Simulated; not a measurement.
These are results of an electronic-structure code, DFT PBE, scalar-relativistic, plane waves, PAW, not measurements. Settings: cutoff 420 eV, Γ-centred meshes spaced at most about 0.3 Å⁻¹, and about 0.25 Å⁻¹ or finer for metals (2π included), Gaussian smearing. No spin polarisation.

Temperature and zero-point effects are left out.

Question: Order these relaxed structures of CsIn by energy, lowest first, with the energy over the lowest of them.
A.

```
CELL_PARAMETERS angstrom
4.61805 0.00000 0.00000
0.00000 4.61805 0.00000
0.00000 0.00000 4.61805
ATOMIC_POSITIONS crystal
Cs 0.00000 0.00000 0.00000
In 0.50000 0.50000 0.50000
```

B.

```
CELL_PARAMETERS angstrom
3.20064 -6.65239 0.00000
3.20064 6.65239 0.00000
0.00000 0.00000 5.17969
ATOMIC_POSITIONS crystal
Cs 0.15066 0.84934 0.25000
Cs 0.84934 0.15066 0.75000
In 0.45605 0.54395 0.25000
In 0.54395 0.45605 0.75000
```

Answer: B (0 meV/atom), A (260 meV/atom). Forms: B CrB type, Cmcm; A caesium chloride type, Pm-3m. Counting all near atoms (those within 1.25 times the shortest distance at each site; a plus sign parts nearer from farther groups): B has Cs 13, In 2; A has Cs 8+6, In 8+6. Both come from invented guesses.

Cells relaxed within their symmetry can be saddle points. Some types were kept out of the candidates beforehand, so the set may lack a known form.
